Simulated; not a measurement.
Theory: DFT PBE, scalar-relativistic, plane waves, PAW. Settings: cutoff 420 eV, Γ-centred meshes spaced at most about 0.3 Å⁻¹, and about 0.25 Å⁻¹ or finer for metals (2π included), Gaussian smearing. No spin polarisation.

Temperature and zero-point effects are left out.

Compare these two cells of GaAsSe3, each relaxed at this level.

A.

Space group I4mm (No. 107). a = 4.676 Å, b = 4.676 Å, c = 12.824 Å, α = 90.00°, β = 90.00°, γ = 90.00°
| atom | site | symmetry | x | y | z |
| --- | --- | --- | --- | --- | --- |
| Ga | 2a | 4mm | 0.5000 | 0.5000 | 0.4291 |
| As | 2a | 4mm | 0.5000 | 0.5000 | 0.1487 |
| Se | 4b | 2mm. | 0.0000 | 0.5000 | 0.2265 |
| Se | 2a | 4mm | 0.0000 | 0.0000 | 0.4678 |

B.

Space group P4mm (No. 99). a = 5.114 Å, b = 5.114 Å, c = 6.319 Å, α = 90.00°, β = 90.00°, γ = 90.00°
```csv
atom,site,symmetry,x,y,z
Ga,1b,4mm,0.5000,0.5000,0.8837
As,1a,4mm,0.0000,0.0000,0.0113
Se,1a,4mm,0.0000,0.0000,0.3611
Se,2c,2mm.,0.5000,0.0000,0.8439
```

Question: Which is lower in energy, and by how much?

Answer: B is lower, by 118 meV/atom. A has space group I4mm (No. 107), 28.0 Å³/atom and no gap on its mesh; B has space group P4mm (No. 99), 33.1 Å³/atom and no gap. Counting As or Se atoms around Ga (for each partner element, those within 1.25 times its shortest distance or 1.15 times the sum of covalent radii, where it is the nearest in units of that sum or under 1.3; the shortest distance is added where it exceeds 1.18 times the sum of covalent radii), A has Ga 8 from 3.3 Å and B has Ga 4. Even the lower one lies +0.04 eV/atom against the reference forms of the elements (uncorrected), so neither is stable at this level. Both come from invented guesses. The lowest form computed isn't among them: it has space group P6_3/mmc (No. 194), 24.9 Å³/atom and lies 162 meV/atom below the best shown.

Weakly bound directions are ill-defined at this level, which has no dispersion term (I4mm, P4mm), and this can change margins and order among such cells. The zero gap of I4mm, P4mm may come from the functional, which often closes small gaps. Cells relaxed within their symmetry can be saddle points. Some candidate types were left out of the draw beforehand, so a known form may be missing.
